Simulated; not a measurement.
**Polymorphs of ScSi4O**

Theory: DFT PBE, scalar-relativistic, plane waves, PAW. Settings: cutoff 420 eV, Γ-centred meshes spaced at most about 0.3 Å⁻¹, and about 0.25 Å⁻¹ or finer for metals (2π included), Gaussian smearing. No spin polarisation.

The zero of energy is the elements' standard structures at the same level (O₂ as a molecule); no fitted shifts are applied.

These are static total energies at zero pressure. Only the structures computed here compete, so a lower one can exist. A magnetic state wasn't ruled out in cells without spin, among them P6/mmm, F-43m, Cmmm, P4/mmm, P-43m.

Invented guesses were relaxed alike, and ends that match in structure were merged. ΔE counts from the first row. Coordination counts Sc or Si atoms around O (for each partner element, those within 1.25 times its shortest distance or 1.15 times the sum of covalent radii, where it is the nearest in units of that sum or under 1.3; the shortest distance is added where it exceeds 1.18 times the sum of covalent radii). The ends were matched against large subsets of the Crystallography Open Database and the Materials Project, so a missing match doesn't prove that a structure is unreported.

```tsv
#	reached from	type and space group	atoms	Å³/atom	coordination	ΔE (meV/atom)	gap on mesh (eV)	in databases
1	random cell	P6/mmm (No. 191)	6	15.6	O 2	0	0.00	no match
2	LaPrAl4 type (F-43m)	F-43m (No. 216)	6	14.4	O 4 from 3.0 Å	15	0.00	no match
3	TbAlCo4 type (Cmmm)	Cmmm (No. 65)	6	15.3	O 8 from 2.1 Å	80	0.00	no match
4	random cell	P4/mmm (No. 123)	6	19.4	O 4 from 2.5 Å	674	0.00	no match
5	H4BrN type (P-43m)	P-43m (No. 215)	6	21.3	O 4	751	0.00	no match
```

The lowest: Space group P6/mmm (No. 191), hexagonal, a = 4.809 Å, c = 4.663 Å. Sc is surrounded by 2 O at 2.33 Å and 6 Si at 2.78 Å; Si on its first site has 2 Si at 2.33 Å, 3 Si at 2.78 Å and 3 O at 2.78 Å; Si on its second site is surrounded by 2 Si at 2.33 Å, 3 Si at 2.78 Å and 3 Sc at 2.78 Å; O has 2 Sc at 2.33 Å and 6 Si at 2.78 Å. Its energy over the elements is −0.09 eV/atom. It lies below the elements, which doesn't yet make it stable against other compounds or structures. An observed structure of this formula, if there is one, may be missing.

```yaml
crystal:
  lattice:
    - [4.80894, 0.00000, 0.00000]
    - [-2.40447, 4.16467, 0.00000]
    - [0.00000, 0.00000, 4.66334]
  atoms:
    - { symbol: Sc, position: [0.00000, 0.00000, 0.50000] }
    - { symbol: Si, position: [0.33333, 0.66667, 0.00000] }
    - { symbol: Si, position: [0.66667, 0.33333, 0.00000] }
    - { symbol: Si, position: [0.33333, 0.66667, 0.50000] }
    - { symbol: Si, position: [0.66667, 0.33333, 0.50000] }
    - { symbol: O, position: [0.00000, 0.00000, 0.00000] }
```

The second: Space group F-43m (No. 216), cubic, a = 7.015 Å. Sc has 12 Si at 2.91 Å and 4 O at 3.04 Å; Si has 6 Si at 2.45–2.51 Å, 3 O at 2.91 Å and 3 Sc at 2.91 Å; O is surrounded by 12 Si at 2.91 Å and 4 Sc at 3.04 Å. The shortest distance is 2.33 Å (Sc–O and Si–Si) in the first and 2.45 Å (Si–Si) in the second. The first holds Si–Si chains (shortest 2.33 Å); the second holds Si–Si bonds in all directions (shortest 2.45 Å). Cells relaxed within their symmetry can be saddle points. Some candidate types were left out of the draw beforehand, so a known form may be missing.
